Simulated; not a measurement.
**Energy ranking of Zr3SnSe structures**

All numbers below come from DFT PBE, scalar-relativistic, plane waves, PAW. Settings: cutoff 420 eV, Γ-centred meshes spaced at most about 0.3 Å⁻¹, and about 0.25 Å⁻¹ or finer for metals (2π included), Gaussian smearing. Cells run with spin keep no moment; the others have no spin polarisation.

Formation energies are uncorrected and refer to the elements' standard structures at the same level. The references include grey tin.

All energies are static (0 K, no zero-point motion). Only the structures computed here compete, so a lower one can exist. The reference form of Se is held partly by dispersion forces, which this level lacks.

Invented guesses were relaxed alike, and ends that match in structure were merged. ΔE counts from the first row. Coordination counts Sn or Zr atoms around Se (for each partner element, those within 1.25 times its shortest distance or 1.15 times the sum of covalent radii, where it is the nearest in units of that sum or under 1.3; the shortest distance is added where it is long for a bond). The ends were matched against large subsets of the Crystallography Open Database and the Materials Project, so a missing match doesn't prove that a structure is unreported.

```tsv
#	reached from	type and space group	atoms	Å³/atom	coordination	ΔE (meV/atom)	gap on mesh (eV)	in databases
1	CeBPt3 type (P4mm)	P4mm (No. 99)	5	25.6	Se 5	0	0.00	no match
2	random cell	antiperovskite, Pm-3m (No. 221)	5	24.7	Se 6	362	0.00	no match
3	random cell	P4/mmm (No. 123)	5	30.1	Se 6	762	0.00	no match
4	KHgF3 type (Cmmm)	Cmmm (No. 65)	5	30.1	Se 2	1044	0.00	no match
5	random cell	antiperovskite, Pm-3m (No. 221)	5	30.0	Se 12 from 3.8 Å	1399	0.00	no match
```

The lowest: Space group P4mm (No. 99), tetragonal, a = 4.219 Å, c = 7.197 Å. Zr on a site of symmetry 4mm is surrounded by 1 Se at 2.76 Å, 4 Sn at 3.00 Å and 4 Zr at 3.33 Å; around Zr on a site of symmetry 2mm lie 2 Se at 2.82 Å, 4 Zr at 2.98 Å, 2 Sn at 3.08 Å and 2 Zr at 3.33 Å; Sn has 8 Zr at 3.00–3.08 Å; Se is surrounded by 5 Zr at 2.76–2.82 Å. Its energy over the elements is −0.53 eV/atom. It lies below the elements, which doesn't yet make it stable against other compounds or structures. An observed structure of this formula, if there is one, may be missing.

```
Zr Sn Se
1.0
     4.21936    0.00000    0.00000
     0.00000    4.21936    0.00000
     0.00000    0.00000    7.19732
Zr Sn Se
3 1 1
Direct
  0.50000 0.50000 0.09261
  0.00000 0.50000 0.45036
  0.50000 0.00000 0.45036
  0.00000 0.00000 0.13916
  0.50000 0.50000 0.70941
```

The second: Space group Pm-3m (No. 221), cubic, a = 4.982 Å. Zr has 2 Se at 2.49 Å, 4 Sn at 3.52 Å and 8 Zr at 3.52 Å; Sn has 12 Zr at 3.52 Å; Se has 6 Zr at 2.49 Å. Counting Sn or Zr atoms around Se, the first has Se 5 and the second has Se 6. Cells relaxed within their symmetry can be saddle points.

```yaml
crystal:
  lattice:
    - [4.98217, 0.00000, 0.00000]
    - [0.00000, 4.98217, 0.00000]
    - [0.00000, 0.00000, 4.98217]
  atoms:
    - { symbol: Zr, position: [0.00000, 0.50000, 0.50000] }
    - { symbol: Zr, position: [0.50000, 0.00000, 0.50000] }
    - { symbol: Zr, position: [0.50000, 0.50000, 0.00000] }
    - { symbol: Sn, position: [0.00000, 0.00000, 0.00000] }
    - { symbol: Se, position: [0.50000, 0.50000, 0.50000] }
```

Some types were kept out of the candidates beforehand, so the set may lack a known form.
